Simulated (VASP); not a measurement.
Runs of VASP 6.6.1 on NiCl2. It takes space group Fm-3m (No. 225, cubic). Conventional cell: a = 5.992 Å, b = 5.992 Å, c = 5.992 Å, α = 90.00°, β = 90.00°, γ = 90.00°. Ni (site symmetry m-3m) is surrounded by 8 Cl at 2.59 Å. Cl (site symmetry -43m) has 4 Ni at 2.59 Å as nearest neighbours. The cell comes from a database or a generator and needn't be the stable form of this composition.

```csv
spin,U,fixed moment (μB),gap on the mesh (eV),pressure (GPa),moment (μB)
"collinear, ferromagnetic start",Ni d U = 2 eV,1,-,2.9,1.00
off,Ni d U = 2 eV,-,none,(a),-
"collinear, ferromagnetic start",Ni d U = 2 eV,-,none,3.9,2.00
"collinear, random start",Ni d U = 2 eV,-,none,3.9,2.00
"collinear, random start",Ni d U = 4 eV,-,none,4.0,2.00
```

Alike in all rows: task single point; level PBE+U; potentials or basis VASP PAW PBE potentials, release 64 (Ni, Cl); cell as given; k mesh 6 × 6 × 6; cutoff (eV) 520; smearing gaussian 0.05 eV.

Question: Estimate the missing entries.

Answer: (a) 2.0.

Caveats: a cell with one magnetic atom can't hold antiferromagnetic order, which such compounds often take (some runs); the total moment is fixed, so each spin has its own Fermi level (some runs); U without spin polarisation on a metal has little footing (some runs).

A gap of «none» marks a metal or a gap under the smearing width.

Cost: 5 timed runs behind this (PBE+U single point; inputs of 3 atoms) took 9.4 to 28 s of wall time each (median 22 s), on one MPI rank of Intel Xeon 6975P-C (Granite Rapids). Launch command: `mpirun -np 1 vasp_std > vasp.out`. The hosts were shared, so the times are rough.
